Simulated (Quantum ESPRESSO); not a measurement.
# SiC (Moissanite 3C): zone-centre phonons

Aim: the zone-centre modes of SiC (Moissanite 3C).

Method: DFT PBE, scalar-relativistic, plane waves, GBRV ultrasoft pseudopotentials, in Quantum ESPRESSO 7.5.

## Step 1: Starting point

It takes space group F-43m (No. 216, cubic). Conventional cell: a = 4.358 Å, b = 4.358 Å, c = 4.358 Å, α = 90.00°, β = 90.00°, γ = 90.00°. Si has 4 C at 1.89 Å nearest. C has 4 Si at 1.89 Å nearest. Farther neighbours are not listed.

## Step 2: A first look

A cheap run with smearing and empty bands tells whether the crystal has a gap, which decides between fixed occupations and smearing later on.

The input, probe.in:

```
&CONTROL
  calculation = 'scf'
  prefix      = 'x'
  outdir      = './tmp'
  pseudo_dir  = './pseudo'
  tprnfor     = .true.
  tstress     = .true.
  verbosity   = 'high'
/
&SYSTEM
  ibrav       = 2
  celldm(1)   = 8.23542645
  nat         = 2
  ntyp        = 2
  ecutwfc     = 55.0
  ecutrho     = 440.0
  occupations = 'smearing'
  smearing    = 'gaussian'
  degauss     = 0.01
/
&ELECTRONS
  conv_thr         = 1.0d-07
  mixing_beta      = 0.7
  electron_maxstep = 100
/
ATOMIC_SPECIES
 Si     28.0850  Si.upf
 C      12.0110  C.upf
ATOMIC_POSITIONS crystal
 Si     0.000000000   0.000000000   0.000000000
 C      0.250000000   0.250000000   0.250000000
K_POINTS automatic
 8 8 8 0 0 0
```

Run with:

```sh
$ OMP_NUM_THREADS=1 mpirun -n 4 pw.x -nk 4 -in probe.in > probe.out
```

The log of the run:

```text
[banners, grids, parts of the stress and lines that vanish by symmetry left out]
Program PWSCF v.7.5
     bravais-lattice index     =            2
     lattice parameter (alat)  =       8.2354  a.u.
[...]
kinetic-energy cutoff     =      55.0000  Ry
     charge density cutoff     =     440.0000  Ry
     scf convergence threshold =      1.0E-07
[...]
Exchange-correlation= SLA  PW   PBE  PBE
                           (   1   4   3   4   0   0   0)
[...]
24 Sym. Ops. (no inversion) found
[...]
(     0          1          0      )
                  (     0          0          1      )
[...]
(  0.0000000  1.0000000  0.0000000 )
                  (  0.0000000  0.0000000  1.0000000 )
[...]
(     1          0         -1      )
                  (     0          0         -1      )
[...]
(  0.0000000  1.0000000  0.0000000 )
[...]
(    -1          0          1      )
                  (    -1          0          0      )
[...]
(  0.0000000  0.0000000  1.0000000 )
                  (  0.0000000 -1.0000000  0.0000000 )
[...]
number of k points=    29  Gaussian smearing, width (Ry)=  0.0100
[...]
End of self-consistent calculation
[...]
the Fermi energy is    10.2786 ev
!    total energy              =     -21.11727825 Ry
[...]
convergence has been achieved in   6 iterations
[...]
atom    1 type  1   force =     0.00000000    0.00000000    0.00000000
     atom    2 type  2   force =     0.00000000    0.00000000    0.00000000
[...]
Total force =     0.000000     Total SCF correction =     0.000000
[...]
total   stress  (Ry/bohr**3)                   (kbar)     P=       31.33
[...]
XML data file, charge density, pseudopotentials, collected wavefunctions

   JOB DONE.
```

The job ended after 2.3 s (4 MPI ranks of Arm Neoverse V1, shared host; 8.9 s of CPU time).

Read from the output:

```
volume per atom   : 10.35 Å³
pressure          : 3.133 GPa
gap on the k-mesh : 1.369 eV
```

A gap of 1.4 eV opens on this mesh, so the crystal is taken as an insulator; the start stands at 3.1 GPa.

## Step 3: Relaxation

The relaxation runs at a cutoff a fifth above that of the response, since stress converges more slowly with the basis than frequencies do. Forces and stress are brought to rest with tight thresholds.

The input, relax.in:

```
&CONTROL
  calculation   = 'vc-relax'
  prefix        = 'x'
  outdir        = './tmp'
  pseudo_dir    = './pseudo'
  tprnfor       = .true.
  tstress       = .true.
  forc_conv_thr = 2.0d-05
  etot_conv_thr = 1.0d-07
  nstep         = 40
/
&SYSTEM
  ibrav       = 2
  celldm(1)   = 8.23542645
  nat         = 2
  ntyp        = 2
  ecutwfc     = 66
  ecutrho     = 528.0
  occupations = 'fixed'
  nbnd        = 6
/
&ELECTRONS
  conv_thr         = 1.0d-11
  mixing_beta      = 0.7
  electron_maxstep = 100
/
&IONS
/
&CELL
  press_conv_thr = 0.2
/
ATOMIC_SPECIES
 Si     28.0850  Si.upf
 C      12.0110  C.upf
ATOMIC_POSITIONS crystal
 Si     0.000000000   0.000000000   0.000000000
 C      0.250000000   0.250000000   0.250000000
K_POINTS automatic
 10 10 10 0 0 0
```

Run with:

```sh
$ OMP_NUM_THREADS=1 mpirun -n 4 pw.x -nk 4 -in relax.in > relax.out
```

The log of the run:

```text
[banners, grids, parts of the stress and lines that vanish by symmetry left out]
[banner, memory and clock lines left out]
Program PWSCF v.7.5

[...]
kinetic-energy cutoff     =      66.0000  Ry
     charge density cutoff     =     528.0000  Ry
     scf convergence threshold =      1.0E-11
[...]
energy convergence thresh.=      1.0E-07
     force convergence thresh. =      2.0E-05
     press convergence thresh. =      2.0E-01
     Exchange-correlation= SLA  PW   PBE  PBE
                           (   1   4   3   4   0   0   0)
[...]
24 Sym. Ops. (no inversion) found
[...]
number of k points=    47
[...]
End of self-consistent calculation
[...]
highest occupied, lowest unoccupied level (ev):     9.4572   10.8268
!    total energy              =     -21.11743569 Ry
[...]
convergence has been achieved in  12 iterations
[...]
atom    1 type  1   force =     0.00000000    0.00000000    0.00000000
     atom    2 type  2   force =     0.00000000    0.00000000   -0.00000000
     Total force =     0.000000     Total SCF correction =     0.000000
[...]
total   stress  (Ry/bohr**3)                   (kbar)     P=       30.44
[...]
number of bfgs steps    =   0
[...]
CELL_PARAMETERS (alat=  8.23542645)
[...]
ATOMIC_POSITIONS (crystal)
Si               0.0000000000        0.0000000000        0.0000000000
C                0.2500000000        0.2500000000        0.2500000000
[...]
New effective cutoffs (rho, wfc):  522.53   65.31
[...]
End of self-consistent calculation
[...]
highest occupied, lowest unoccupied level (ev):     9.2643   10.6478
!    total energy              =     -21.11763390 Ry
[...]
convergence has been achieved in   8 iterations
[...]
atom    1 type  1   force =    -0.00000000   -0.00000000    0.00000000
     atom    2 type  2   force =     0.00000000    0.00000000   -0.00000000
     Total force =     0.000000     Total SCF correction =     0.000000
[...]
total   stress  (Ry/bohr**3)                   (kbar)     P=       -3.24
[...]
number of bfgs steps    =   1
[...]
CELL_PARAMETERS (alat=  8.23542645)
[...]
ATOMIC_POSITIONS (crystal)
Si               0.0000000000       -0.0000000000       -0.0000000000
C                0.2500000000        0.2500000000        0.2500000000
[...]
New effective cutoffs (rho, wfc):  523.06   65.37
[...]
End of self-consistent calculation
[...]
highest occupied, lowest unoccupied level (ev):     9.2829   10.6650
!    total energy              =     -21.11763629 Ry
[...]
convergence has been achieved in   8 iterations
[...]
atom    1 type  1   force =     0.00000000   -0.00000000    0.00000000
     atom    2 type  2   force =    -0.00000000    0.00000000   -0.00000000
     Total force =     0.000000     Total SCF correction =     0.000000
[...]
total   stress  (Ry/bohr**3)                   (kbar)     P=       -0.07
[...]
number of bfgs steps    =   2
[...]
small trust_radius: resetting bfgs history
[...]
CELL_PARAMETERS (alat=  8.23542645)
[...]
ATOMIC_POSITIONS (crystal)
Si               0.0000000000        0.0000000000       -0.0000000000
C                0.2500000000        0.2500000000        0.2500000000
[...]
New effective cutoffs (rho, wfc):  523.07   65.37
[...]
End of self-consistent calculation
[...]
highest occupied, lowest unoccupied level (ev):     9.2833   10.6654
!    total energy              =     -21.11763629 Ry
[...]
convergence has been achieved in   4 iterations
[...]
atom    1 type  1   force =    -0.00000000   -0.00000000    0.00000000
     atom    2 type  2   force =     0.00000000   -0.00000000   -0.00000000
     Total force =     0.000000     Total SCF correction =     0.000000
[...]
total   stress  (Ry/bohr**3)                   (kbar)     P=        0.01
[...]
bfgs converged in   4 scf cycles and   3 bfgs steps
[...]
End of BFGS Geometry Optimization
     Final enthalpy           =     -21.1176362944 Ry
     File ./tmp/x.bfgs deleted, as requested
[...]
CELL_PARAMETERS (alat=  8.23542645)
[...]
ATOMIC_POSITIONS (crystal)
Si               0.0000000000        0.0000000000       -0.0000000000
C                0.2500000000        0.2500000000        0.2500000000
[...]
Final scf calculation at the relaxed structure.
[...]
kinetic-energy cutoff     =      66.0000  Ry
     charge density cutoff     =     528.0000  Ry
     scf convergence threshold =      1.0E-13
[...]
press convergence thresh. =      2.0E-01
     Exchange-correlation= SLA  PW   PBE  PBE
                           (   1   4   3   4   0   0   0)
[...]
24 Sym. Ops. (no inversion) found
[...]
number of k points=    47
[...]
c_bands:  1 eigenvalues not converged
[...]
End of self-consistent calculation
[...]
highest occupied, lowest unoccupied level (ev):     9.2833   10.6654
!    total energy              =     -21.11764425 Ry
[...]
convergence has been achieved in  12 iterations
[...]
atom    1 type  1   force =     0.00000000    0.00000000   -0.00000000
     atom    2 type  2   force =     0.00000000    0.00000000    0.00000000
     Total force =     0.000000     Total SCF correction =     0.000000
[...]
total   stress  (Ry/bohr**3)                   (kbar)     P=       -0.03
[...]
XML data file, charge density, pseudopotentials, collected wavefunctions
```

The job ended after 13 s (4 MPI ranks).

Relaxation path:

```
step  energy less that of the first step (eV)  largest force (eV/Å)  pressure (GPa)  volume (Å³)
   1                                   0.0000                0.0000            3.04        20.69
   2                                  -0.0027                0.0000           -0.32        21.01
   3                                  -0.0027                0.0000           -0.01        20.98
   4                                  -0.0027                0.0000            0.00        20.98
   5                                  -0.0028                0.0000            0.00        20.98
```

```
conventional cell, symmetrised  before  after  change
                         a (Å)   4.358  4.378  +0.5 %
                         b (Å)   4.358  4.378  +0.5 %
                         c (Å)   4.358  4.378  +0.5 %
              volume (Å³/atom)   10.35  10.49  +1.4 %
```

The relaxed structure:

```
CELL_PARAMETERS angstrom
-2.18915 0.00000 2.18915
0.00000 2.18915 2.18915
-2.18915 2.18915 0.00000
ATOMIC_POSITIONS crystal
Si 0.00000 0.00000 0.00000
C 0.25000 0.25000 0.25000
```

The last row of the table of steps is pw.x's closing run on a basis chosen anew for the final cell, so its energy can jump.

Numbers from this step:

- volume per atom: 10.49 Å³
- pressure: -0.003000 GPa
- gap on the k-mesh: 1.382 eV

The volume changes by +1.4 % from the cell with which this run began.

## Step 4: Ground state

Perturbation theory inherits every error of the wavefunctions, so the threshold is set near the limit of the arithmetic. With a gap, occupations are fixed, which also allows the response to an electric field.

The input, scf.in:

```
&CONTROL
  calculation = 'scf'
  prefix      = 'x'
  outdir      = './tmp'
  pseudo_dir  = './pseudo'
  tprnfor     = .true.
  tstress     = .true.
/
&SYSTEM
  ibrav       = 2
  celldm(1)   = 8.27379947
  nat         = 2
  ntyp        = 2
  ecutwfc     = 55.0
  ecutrho     = 440.0
  occupations = 'fixed'
  nbnd        = 6
/
&ELECTRONS
  conv_thr         = 1.0d-12
  mixing_beta      = 0.7
  electron_maxstep = 100
/
ATOMIC_SPECIES
 Si     28.0850  Si.upf
 C      12.0110  C.upf
ATOMIC_POSITIONS crystal
 Si     0.000000000   0.000000000   0.000000000
 C      0.250000000   0.250000000   0.250000000
K_POINTS automatic
 12 12 12 0 0 0
```

Run with:

```sh
$ OMP_NUM_THREADS=1 mpirun -n 4 pw.x -nk 4 -in scf.in > scf.out
```

The log of the run:

```text
[banners, grids, parts of the stress and lines that vanish by symmetry left out]
[banner, memory and clock lines left out]
Program PWSCF v.7.5

[...]
kinetic-energy cutoff     =      55.0000  Ry
     charge density cutoff     =     440.0000  Ry
     scf convergence threshold =      1.0E-12
[...]
Exchange-correlation= SLA  PW   PBE  PBE
                           (   1   4   3   4   0   0   0)
[...]
24 Sym. Ops. (no inversion) found
[...]
number of k points=    72
[...]
End of self-consistent calculation
[...]
highest occupied, lowest unoccupied level (ev):     9.2832   10.6654
!    total energy              =     -21.11757358 Ry
[...]
convergence has been achieved in  16 iterations
[...]
atom    1 type  1   force =     0.00000000    0.00000000    0.00000000
     atom    2 type  2   force =    -0.00000000   -0.00000000   -0.00000000
     Total force =     0.000000     Total SCF correction =     0.000000
[...]
total   stress  (Ry/bohr**3)                   (kbar)     P=        0.59
[...]
XML data file, charge density, pseudopotentials, collected wavefunctions
```

Run time: 5.3 s. Hardware: 4 MPI ranks; 21 s of CPU time.

Read from the output:

```
pressure : 0.059 GPa
```

The cell stands at 0.059 GPa, close enough for phonons.

(Continued in part 2 of 5.)

[Host names and launcher messages were left out of these logs when they were recorded.]

[Logs are printed without paths, hosts, clocks, repeated set-up lines and the standing remarks that a program may print on its own settings, such as how far it seeks lower states.]

[Hosts, paths, dates, database ids (printed as entryN), source tags and the programs' standing remarks are cut or masked in the printed files.]
